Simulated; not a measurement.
## Sc across functionals

```
Sc
1.0
    -1.83873    1.83873    1.83873
     1.83873   -1.83873    1.83873
     1.83873    1.83873   -1.83873
Sc
1
Direct
  0.00000 0.00000 0.00000
```

The cell was built from the bcc type and relaxed in the same program, and has space group Im-3m; it needn't be a known or the stable phase.

Spin polarisation is left out, and whether a magnetic state lies lower isn't shown here.

One fixed cell is solved with several functionals by LAPW (all electrons), scalar-relativistically. A positive pressure means that the functional wants a larger cell.

Sampling and basis: a Γ-centred 13×13×13 k mesh, Fermi–Dirac smearing of 0.05 eV, basis error target 1 meV/atom, no spin polarisation.

Question: One of the runs gave P (GPa) = -4.68, lowest level at Γ above −25 eV, from the valence-band top or, without a gap, the Fermi level (eV) = -5.17. Which setting was it?
A. r²SCAN
B. PBEsol
C. PBE
D. LDA

Answer: D. The full set:
```json
{"setting": "PBE", "P (GPa)": "0.00", "lowest level at Γ above −25 eV, from the valence-band top or, without a gap, the Fermi level (eV)": "-5.22"}
{"setting": "LDA", "P (GPa)": "-4.68", "lowest level at Γ above −25 eV, from the valence-band top or, without a gap, the Fermi level (eV)": "-5.17"}
{"setting": "PBEsol", "P (GPa)": "-2.14", "lowest level at Γ above −25 eV, from the valence-band top or, without a gap, the Fermi level (eV)": "-5.22"}
{"setting": "r²SCAN", "P (GPa)": "0.52", "lowest level at Γ above −25 eV, from the valence-band top or, without a gap, the Fermi level (eV)": "-5.57"}
```

Cost: 4 timed runs behind this took 4 to 5.4 s of wall time each, on one thread (processor not recorded). The program was a development build.
